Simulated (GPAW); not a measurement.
# Si: relaxation of cell and atoms with PBEsol+D3(BJ)

The system is Si.

```xyz
2
Lattice="4.1209 0.0000 0.0000 -2.0605 3.5688 0.0000 0.0000 0.0000 2.6548" Properties=species:S:1:pos:R:3 pbc="T T T"
Si    0.0000    2.3792    1.3274
Si    2.0605    1.1896    1.3274
```

The cell was built by a generator and needn't be a form met in nature.

```yaml
Program: GPAW 26.7.0
Task: relaxation of cell and atoms
Functional: PBEsol
Dispersion: D3(BJ)
Potentials_or_basis: PAW data sets generated in the run's folder for this functional
Cutoff: 600 eV
Basis: pw
k_mesh: 8 × 8 × 10
Occupations: fermi-dirac, width 0.05 eV
Spin: no spin polarisation
Maxiter: 150
Optimizer: BFGS
Fmax: 0.02 eV/Å
Max_steps: 60
Convergence: density=1e-05 forces=0.0001
```

```json
{"Relaxed volume": "18.63 Å³/atom", "Relaxed cell": "a = 4.064 Å, b = 4.064 Å, c = 2.605 Å, α = 90.00°, β = 90.00°, γ = 120.00°", "Space group after relaxing (to 0.05 Å)": "P6/mmm (No. 191)", "Energy gained by relaxing": "11.6 meV/atom", "Ionic steps": "4", "Pressure after relaxing": "0.0 GPa", "Band gap on the k mesh": "none (metal or under the smearing width)", "Dispersion energy per atom": "-0.290 eV"}
```

Stress tensor (GPa, compression positive):
```
 0.09  0.00  0.00
 0.00  0.09  0.00
 0.00  0.00 -0.15
```

Step by step:
```csv
step,energy change (eV),largest force (eV/Å),pressure (GPa),volume (Å³)
1,0.0000,0.0000,-3.91,39.04
2,-0.0089,0.0000,-3.12,38.65
3,-0.0231,0.0000,0.23,37.18
4,-0.0232,0.0000,0.01,37.27
```

Final structure:
```
Si
1.0
     4.06432    0.00000    0.00000
    -2.03216    3.51980    0.00000
     0.00000    0.00000    2.60507
Si
2
Direct
  0.33333 0.66667 0.50000
  0.66666 0.33334 0.50000
```

Levels at points of the mesh, in eV from the Fermi level:
```
           k point  band 2  band 3  band 4  band 5  band 6  band 7
(0.00, 0.00, 0.00)   -2.94   -2.94   -2.61    1.19    1.19    5.46
(0.00, 0.00, 0.50)   -6.14   -0.03   -0.03    1.29    3.82    4.45
(0.50, 0.00, 0.00)   -8.99   -4.18   -1.41    6.37    7.16    7.36
(0.50, 0.00, 0.50)   -4.91   -4.43   -2.74   -1.11    3.09    3.80
(0.50, 0.50, 0.00)   -8.99   -4.18   -1.41    6.37    7.16    7.36
(0.50, 0.50, 0.50)   -4.91   -4.43   -2.74   -1.11    3.09    3.80
```

It took 92 s on 1 thread of Arm Neoverse V1, with other jobs on the host, peak memory 0.27 GiB.

Caveat: the real-space grid changes only in steps as the cell moves; pairwise dispersion overbinds metals, which lowers pressure and volume.
